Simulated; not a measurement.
Method: DFT PBE, scalar-relativistic, plane waves, PAW. Settings: cutoff 420 eV, Γ-centred meshes spaced at most about 0.3 Å⁻¹, and about 0.25 Å⁻¹ or finer for metals (2π included), Gaussian smearing. No spin polarisation.

Temperature and zero-point effects are left out.

**Question.** Which of these relaxed structures of InSb2As3 is the lowest in energy?
A.

```
In Sb As
1.0
     3.96203    0.00000    0.00000
     0.00000    3.96203    0.00000
     0.00000    0.00000   10.59564
In Sb As
1 2 3
Direct
  0.00000 0.00000 0.00000
  0.00000 0.00000 0.28739
  0.00000 0.00000 0.71261
  0.50000 0.00000 0.50000
  0.00000 0.50000 0.50000
  0.50000 0.50000 0.00000
```

B.

```
In Sb As
1.0
    -2.05413    2.05413    8.73819
     2.05413   -2.05413    8.73819
     2.05413    2.05413   -8.73819
In Sb As
1 2 3
Cartesian
  0.0000 0.0000 0.0000
  0.0000 0.0000 11.6550
  0.0000 0.0000 5.8214
  0.0000 0.0000 2.9314
  0.0000 0.0000 14.5449
  0.0000 0.0000 8.7382
```

C.

```
In Sb As
1.0
     0.00000    6.02905    6.02905
     6.02905    0.00000    6.02905
     6.02905    6.02905    0.00000
In Sb As
2 4 6
Direct
  0.00000 0.00000 0.00000
  0.25000 0.25000 0.25000
  0.62500 0.62500 0.62500
  0.62500 0.62500 0.12500
  0.62500 0.12500 0.62500
  0.12500 0.62500 0.62500
  0.12500 0.12500 0.12500
  0.12500 0.12500 0.62500
  0.12500 0.62500 0.12500
  0.62500 0.12500 0.12500
  0.75000 0.75000 0.75000
  0.50000 0.50000 0.50000
```

**Answer.** B. The next of these, A, lies 0.35 eV/atom higher. Forms: B I4/mmm; A P4/mmm; C Fd-3m. All come from invented guesses. The lowest form computed isn't among them: it has space group Cm (No. 8), 26.0 Å³/atom and lies 24 meV/atom below the best shown.

These runs have no spin–orbit coupling, which can matter for Sb. Cells relaxed within their symmetry can be saddle points. Some types were kept out of the candidates beforehand, so the set may lack a known form.
